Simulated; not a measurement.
## Two states of Ti₂BePt₂Se₈

```
CELL_PARAMETERS angstrom
6.06395 0.22482 0.03624
0.27044 7.32505 -0.02996
0.03684 -0.02531 6.22011
ATOMIC_POSITIONS crystal
Se 0.21253 0.98695 0.34361
Se 0.24735 0.52950 0.28026
Se 0.75601 0.01161 0.67370
Se 0.71415 0.50866 0.70666
Ti 0.99282 0.98860 0.02111
Ti 0.99616 0.48959 0.98494
Se 0.22590 0.25418 0.78353
Se 0.24620 0.72266 0.85711
Se 0.75063 0.24360 0.15746
Se 0.78716 0.72501 0.14438
Pt 0.98293 0.23505 0.45791
Pt 0.96922 0.72579 0.47606
Be 0.45261 0.24069 0.39876
```

Method: PBE, with U_eff = 2.48 eV on Ti d (all-electron-ortho-atomic projectors); PAW, plane waves to 420 eV, 3×3×3 (shifted by 0, 0.5, 0.5 steps) mesh, gaussian occupations (width 0.1405 eV), atoms fixed.

State A: Ti5 up (collinear spin). State B: no moments (no spin polarisation).

Compare the two self-consistent states.

State A is lower by 7.5 meV an atom at zero smearing; in free energy at this smearing B lies +6.8 meV an atom from A. So small a gap isn't resolved on this mesh where a state is a metal.

```tsv
state	free energy (meV/atom)	largest moment in a small sphere (μB)	net moment (μB/cell)	gap on mesh (eV)	pressure (GPa)	largest force (eV/Å)
A	0.0	0.70	0.97	metal	7.5	4.13
B	6.8	0.00	0.00	metal	7.1	4.23
```

Origin: a cell with a point defect, so it need not be a known compound. Caveats: the k mesh is coarse if the cell is a metal; atoms or cell far from equilibrium.

Of two timed runs behind this (inputs of 13 atoms), the shorter took 31 s of wall time and the longer 3.1 min, on 2 threads (processor not recorded). Launch command: `dft run input.yaml --threads 2 --pin off --max-ram 5120MiB --backend cpu --events-out ev --progress --plain --runs-dir out`. The program was a development build.
